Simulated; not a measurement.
Al2O3: stable or not

It was reached by relaxing an invented guess, and it needn't be the stable form of this composition.

Computed with DFT PBE, scalar-relativistic, plane waves, PAW. Settings of the last relaxation (10-atom cell): 420 eV, 6×6×6 k points, Gaussian smearing of 0.02 eV, no spin polarisation.

```
Al O
1.0
     2.53266   -4.07251    0.00000
     2.53266    4.07251    0.00000
    -1.85256    0.00000    4.50064
Al O
4 6
Direct
  0.09173 0.90827 0.25000
  0.90827 0.09173 0.75000
  0.26845 0.73155 0.75000
  0.73155 0.26845 0.25000
  0.30316 0.11274 0.00732
  0.69684 0.88726 0.99268
  0.88726 0.69684 0.49268
  0.00000 0.50000 0.00000
  0.11274 0.30316 0.50732
  0.50000 0.00000 0.50000
```

The zero of energy is the elements' standard structures at the same level (O₂ as a molecule); no fitted shifts are applied.

**Question.** These tests were run: energy against the elements; random kick, then relaxation without symmetry; phonons on a 2×2×2 q mesh. What do they show?

**Answer.**

| test | result |
| --- | --- |
| energy against the elements | −2.882 eV/atom |
| random kick, then relaxation without symmetry | returns |
| phonons on a 2×2×2 q mesh | no imaginary mode on the mesh |

It fails none of these tests. Whether a mixture of other phases lies lower isn't tested here.

The kick test ran on a coarse mesh. The run for the phonons used a 6×6×6 k mesh.

Wall time of the runs, where recorded: PBE single point (10 atoms), 1.3 s; PBE cell relaxation (10 atoms), 8.1 s; PBE phonon run, 14 min. They ran on 4 threads of Arm Neoverse V2. Launch command: `dft run input.yaml --threads 4 --pin off --max-ram 8192MiB --backend cpu --events-out ev --progress --plain --runs-dir out`. Each time covers all that its run computed. The hosts were shared, and the program was a development build.
